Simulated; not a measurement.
**SrNbO$_{3}$ (Pm-3m)**

Method: DFT PBE, scalar-relativistic, plane waves, PAW.

Settings: cutoff 420 eV, Γ-centred mesh 10×10×10 on the computed 5-atom cell, Gaussian smearing of 0.10 eV; no spin polarisation.

The structure is relaxed at this level of theory with its symmetry kept, and needn't be the ground state of this composition.

```cif
data_structure
_symmetry_space_group_name_H-M 'P 1'
_symmetry_Int_Tables_number 1
_cell_length_a 4.0619
_cell_length_b 4.0619
_cell_length_c 4.0619
_cell_angle_alpha 90.000
_cell_angle_beta 90.000
_cell_angle_gamma 90.000
_cell_volume 67.02
loop_
_atom_site_label
_atom_site_type_symbol
_atom_site_fract_x
_atom_site_fract_y
_atom_site_fract_z
_atom_site_occupancy
Sr1 Sr 0.00000 0.00000 0.00000 1
Nb1 Nb 0.50000 0.50000 0.50000 1
O1 O 0.50000 0.00000 0.50000 1
O2 O 0.00000 0.50000 0.50000 1
O3 O 0.50000 0.50000 0.00000 1
```

Task: Formation energy from the elements' standard states (uncorrected)?

Result: -2.822 eV/atom.

Task: Kohn–Sham band gap?

Result: none (metal).

Task: Density of states at the Fermi level?

Result: 1.2 states/eV per cell.

Task: Orbital (Löwdin) character within 0.5 eV of the Fermi level?

Result: Nb 4d 79 %, O 2p 16 %, unprojected 4 %.

Task: Bader charge by site (e)?

Result: Sr (1 in the cell) 1.60, Nb (1 in the cell) 2.37, O (3 in the cell) -1.32.

The cell was found from a structure generator's guess, not taken from experiment. Löwdin shares on free-atom orbitals overweight diffuse shells.

Wall-clock times with 5 atoms in the input, where recorded: PBE cell relaxation, 39 s; PBE single point, 76 s. They ran on one thread of Intel Xeon at 2.7 GHz. Launch command: `dft run input.yaml --threads 1 --pin off --max-ram 2560MiB --backend cpu --events-out ev --progress --plain --runs-dir out`. Each time covers all that its run computed. The hosts were shared, and the program was a development build.
